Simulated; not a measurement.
Method: DFT PBE, scalar-relativistic, plane waves, PAW. Settings: cutoff 420 eV, Γ-centred meshes spaced at most about 0.3 Å⁻¹, and about 0.25 Å⁻¹ or finer for metals (2π included), Gaussian smearing. No spin polarisation.

These are static total energies at zero pressure.

Two relaxed structures of Zn3SO2:

A.

```
Zn S O
1.0
     3.46028    0.00000    0.00000
    -1.73014    2.99669    0.00000
     0.00000    0.00000    8.51126
Zn S O
3 1 2
Direct
  0.00000 0.00000 0.03412
  0.33333 0.66667 0.63645
  0.66667 0.33333 0.33372
  0.33333 0.66667 0.91096
  0.66667 0.33333 0.56784
  0.00000 0.00000 0.26692
```

B.

```
Zn S O
1.0
     3.26206    0.00000    0.00000
    -1.63103    2.82503    0.00000
     0.00000    0.00000    7.93305
Zn S O
3 1 2
Direct
  0.66667 0.33333 0.30235
  0.33333 0.66667 0.69765
  0.00000 0.00000 0.00000
  0.00000 0.00000 0.50000
  0.66667 0.33333 0.85035
  0.33333 0.66667 0.14965
```

**Question.** Which is lower in energy, and by how much?

**Answer.** A is lower, by 214 meV/atom. A has S and O ordered on zinc blende sites, space group P3m1 (No. 156), 14.7 Å³/atom and no gap on its mesh; B has S and O ordered on rock salt sites, space group P-3m1 (No. 164), 12.2 Å³/atom and no gap. Counting O or S atoms around Zn (for each partner element, those within 1.25 times its shortest distance or 1.15 times the sum of covalent radii, where it is the nearest in units of that sum or under 1.3; the shortest distance is added where it is long for a bond; a slash parts the counts of unlike sites), A has Zn 4 and B has Zn 6/6 from 2.2 Å. The lower one is the more open, so pressure narrows the difference. Both come from invented guesses.

The zero gap of P3m1, P-3m1 may come from the functional, which often closes small gaps. Cells relaxed within their symmetry can be saddle points.
